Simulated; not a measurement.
**Structure search: one AlN candidate**

All numbers below come from an electronic-structure code, DFT PBE, scalar-relativistic, plane waves, PAW. Cutoff 420 eV, Gaussian smearing, Γ-centred meshes. Cell and atoms relax first on a coarse mesh, the cell is then made exact in the group found at 0.06 to 0.08 Å, and last on a converged mesh; the steps can't lower the symmetry of their start. No spin polarisation.

The cell of AlN is invented: random cell by space group and Wyckoff sites (P4_3, No. 78). Lengths were set from tabulated atomic sizes, so they are only a guess.

```cif
data_structure
_symmetry_space_group_name_H-M 'P4_3'
_symmetry_Int_Tables_number 78
_cell_length_a 5.5540
_cell_length_b 5.5540
_cell_length_c 3.5475
_cell_angle_alpha 90.000
_cell_angle_beta 90.000
_cell_angle_gamma 90.000
_cell_volume 109.43
loop_
_atom_site_label
_atom_site_type_symbol
_atom_site_symmetry_multiplicity
_atom_site_Wyckoff_symbol
_atom_site_fract_x
_atom_site_fract_y
_atom_site_fract_z
_atom_site_occupancy
Al1 Al 4 a 0.33952 0.74844 0.40305 1
N1 N 4 a 0.52423 0.72656 0.90188 1
```

Energies over the elements count from the elements' standard structures at the same level (N₂ as a molecule), with no fitted energy shifts.

**Question.** Where does the relaxation end?

**Answer.** The symmetry stays P4_3 (No. 78). The volume per atom shrinks by 13.6 %, from 13.7 to 11.8 Å³. The shortest distance goes from 1.57 Å (Al–N) to 1.88 Å (Al–N). The ratio c/a of the conventional cell changes by a factor of 0.83. Conventional cell: a = 5.621 Å, c = 2.991 Å. Al is surrounded by 4 N at 1.88–1.99 Å; N is surrounded by 4 Al at 1.88–1.99 Å.

```cif
data_structure
_symmetry_space_group_name_H-M 'P4_3'
_symmetry_Int_Tables_number 78
_cell_length_a 5.6212
_cell_length_b 5.6212
_cell_length_c 2.9909
_cell_angle_alpha 90.000
_cell_angle_beta 90.000
_cell_angle_gamma 90.000
_cell_volume 94.51
loop_
_atom_site_label
_atom_site_type_symbol
_atom_site_symmetry_multiplicity
_atom_site_Wyckoff_symbol
_atom_site_fract_x
_atom_site_fract_y
_atom_site_fract_z
_atom_site_occupancy
Al1 Al 4 a 0.39975 0.83248 0.41078 1
N1 N 4 a 0.62282 0.82851 0.89416 1
```

**Question.** How does it come out in energy, and is it a metal?

**Answer.**

| Item | Value |
| --- | --- |
| Energy over the elements | −0.968 eV/atom |
| Gap on the 4×4×8 mesh of the 8-atom cell | 2.66 eV |

The last run used Gaussian smearing of 0.02 eV. Kohn–Sham gaps at this level usually fall short of measured ones. A structure relaxed within its symmetry needn't be a true minimum. Another cell of the same search, in F-43m, lies 0.38 eV/atom lower, so this cell isn't the stable form at this level.

Timing: 3 of the runs behind this (PBE cell relaxation; inputs of 2 to 8 atoms) took 5 to 43 s of wall time each, on one thread of Arm Neoverse V1. Launch command: `dft run input.yaml --threads 1 --pin off --max-ram 2560MiB --backend cpu --events-out ev --progress --plain --runs-dir out`. The hosts were shared with other jobs. The program was a development build.
